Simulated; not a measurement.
# ⁸⁷Sr nuclear quadrupole resonance in Sr3Ti2O7 under strain

Cell: a structure deposited in the COD, relaxed with PBE at fixed cell and then changed (z compressed by 2 %, ions relaxed).

```yaml
crystal:
  lattice:
    - [-1.94950, 1.94950, 9.99600]
    - [1.94950, -1.94950, 9.99600]
    - [1.94950, 1.94950, -9.99600]
  atoms:
    - { symbol: Sr, position: [0.50000, 0.50000, 0.00000] }
    - { symbol: Sr, position: [0.31559, 0.31559, 0.00000] }
    - { symbol: Sr, position: [0.68441, 0.68441, 0.00000] }
    - { symbol: Ti, position: [0.09818, 0.09818, 0.00000] }
    - { symbol: Ti, position: [0.90182, 0.90182, 0.00000] }
    - { symbol: O, position: [0.00000, 0.00000, 0.00000] }
    - { symbol: O, position: [0.19521, 0.19521, 0.00000] }
    - { symbol: O, position: [0.80479, 0.80479, 0.00000] }
    - { symbol: O, position: [0.59642, 0.09642, 0.50000] }
    - { symbol: O, position: [0.09642, 0.59642, 0.50000] }
    - { symbol: O, position: [0.40358, 0.90358, 0.50000] }
    - { symbol: O, position: [0.90358, 0.40358, 0.50000] }
```

Sites (sets of like atoms) are named by element and the number of their first atom in this list.

Level of theory: DFT, PBE, plane waves and PAW, scalar-relativistic, 420 eV cutoff, Γ-centred 11×11×11 k-points, Fermi–Dirac smearing 0.02 eV.

⁸⁷Sr: I = 9/2, Q = 305.0 mb (year-2017 value). Static lattice, zero field.

Problem. At which frequencies do the ⁸⁷Sr NQR lines lie?

Solution. For I = 9/2 and η = 0 the lines are |C_Q|/24 times 1, 2, 3 and 4; η shifts the lowest up most.

```csv
site,atoms,V_zz (10²¹ V/m²),C_Q (MHz),η,line frequencies (MHz)
Sr1,1,1.25,9.21,0.00,"0.384, 0.768, 1.15, 1.54"
Sr2,"2, 3",-5.99,-44.2,0.00,"1.84, 3.68, 5.53, 7.37"
```

An axis of threefold or higher order runs through Sr1 and Sr2, so V_zz lies along it and η is zero.

Without spin–orbit coupling (the program notes it for Sr) the gradients can shift by some per cent, and by up to a factor of two, as the program warns. At this changed cell the PBE pressure is 6 GPa.

The relaxation (7 steps) took 2 min of wall time (7.6 min of CPU time) and 1.3 GiB at its peak, on 4 threads of Arm Neoverse V1 (aarch64; 8 cores open to the job, memory cap 8.0 GiB, no GPU), a shared host with a load of 1.0 a core.
